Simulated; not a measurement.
Theory: DFT PBE, scalar-relativistic, plane waves, PAW. Settings: cutoff 420 eV, Γ-centred meshes spaced at most about 0.3 Å⁻¹, and about 0.25 Å⁻¹ or finer for metals (2π included), Gaussian smearing. Spin is collinear in cells that carry moments; the others ran without spin or lost their moments.

All energies are static (0 K, no zero-point motion).

Two relaxed structures of Ca3CrSe4:

A. (no moments)

```
Ca Cr Se
1.0
     5.75134    0.00000    0.00000
     0.00000    5.75134    0.00000
     0.00000    0.00000    5.75134
Ca Cr Se
3 1 4
Direct
  0.00000 0.50000 0.50000
  0.50000 0.00000 0.50000
  0.50000 0.50000 0.00000
  0.00000 0.00000 0.00000
  0.50000 0.00000 0.00000
  0.00000 0.50000 0.00000
  0.00000 0.00000 0.50000
  0.50000 0.50000 0.50000
```

B. (parallel moments up to 3.8 μB)

```
Ca Cr Se
1.0
     5.82125    0.00000    0.00000
     0.00000    5.82125    0.00000
     0.00000    0.00000    5.82125
Ca Cr Se
3 1 4
Direct
  0.00000 0.50000 0.50000
  0.50000 0.00000 0.50000
  0.50000 0.50000 0.00000
  0.00000 0.00000 0.00000
  0.50000 0.00000 0.00000
  0.00000 0.50000 0.00000
  0.00000 0.00000 0.50000
  0.50000 0.50000 0.50000
```

Question: Which magnetic state is lower, and by how much?

Answer: B is lower, by 0.32 eV/atom. The two are one arrangement of atoms in two magnetic states, so this is the energy between those states, with the strain that each brings. A has Ca and Cr ordered on rock salt sites, space group Pm-3m (No. 221), 23.8 Å³/atom and no gap on its mesh; B has Ca and Cr ordered on rock salt sites, space group Pm-3m (No. 221), 24.7 Å³/atom and no gap. The lower one is the more open, so pressure narrows the difference. In A, Ca has 6 Se at 2.88 Å; Cr is surrounded by 6 Se at 2.88 Å; Se on a site of symmetry 4/mmm has 2 Cr at 2.88 Å and 4 Ca at 2.88 Å; 1 more site not described. In B, around Ca lie 6 Se at 2.91 Å; Cr has 6 Se at 2.91 Å; Se on a site of symmetry 4/mmm has 2 Cr at 2.91 Å and 4 Ca at 2.91 Å; 1 more site not described. Both come from invented guesses.

No Hubbard U is applied to the 3d shell of Cr. Another magnetic order may lie lower.
